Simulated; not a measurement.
An ordered 4-atom cell of RbAgI2 on the rocksalt lattice (P4/mmm), relaxed with r2SCAN, was run under altered settings. All numbers are computed, without spin polarisation but where a row says otherwise.

```yaml
crystal:
  lattice:
    - [4.80971, 0.00000, 0.00000]
    - [0.00000, 4.80971, 0.00000]
    - [0.00000, 0.00000, 6.77995]
  atoms:
    - { symbol: Rb, position: [0.00000, 0.00000, 0.00000] }
    - { symbol: I, position: [0.00000, 0.00000, 0.50000] }
    - { symbol: Ag, position: [0.50000, 0.50000, 0.50000] }
    - { symbol: I, position: [0.50000, 0.50000, 0.00000] }
```

The base run's other keys:
```yaml
kpoints:
  mp_grid: { grid: [2, 2, 2] }
hamiltonian:
  xc: hse06
scf:
  occupations: { method: fixed }
  n_extra_bands: 5
```

It takes 14 iterations with 3019 plane waves at 420 eV and 6 k points, and leaves a mean stress of +1.03 GPa. The gap over this mesh is 2.110 eV. It ran on 4 threads of Arm Neoverse V2, on a shared host.

Outcomes, with energy and stress as changes against the base:
```
                                  setting    outcome  ΔF (meV/atom)  Δ mean stress (GPa)  gap on the mesh (eV)  iterations  wall time
        scf.exx.singularity: wigner_seitz  converged            0.0                  0.0                 2.110          14      8.8 s
PBE hybrid, exx coeff 0.75, omega 0.1 1/Å  converged              –                 -0.3                 5.657          19       11 s
        scf.occupations: fermi_dirac 0.05  converged            0.0                  0.0                 2.110          13      8.8 s
```
A dash marks a value that wasn't obtained or can't be compared. Stress is positive in compression. The base took 8.8 s. The base's mesh is coarse for a hybrid, so its own values aren't converged.

- PBE hybrid, exx coeff 0.75, omega 0.1 1/Å. That is 75 % exact exchange, screened with ω = 0.1 1/Å, against HSE06's 25 % screened at 0.208 1/Å. The mean stress moves by -0.3 GPa and the gap on the mesh by +3.547 eV (to 5.657). Totals of different functionals aren't comparable. The program warns that on this mesh the truncation of the exchange isn't bounded, so part of the change can be an error of the mesh.

Within 1 meV an atom, 0.1 GPa and 0.005 eV of the base stay: scf.exx.singularity: wigner_seitz; scf.occupations: fermi_dirac 0.05.

Spin-orbit coupling is left out, which matters wherever the heavy atoms make up the band edges.

The program warns that its thresholds are loose for a hybrid's stress.

The meshes of the hybrids are coarse, so their gaps aren't converged to the digits shown.
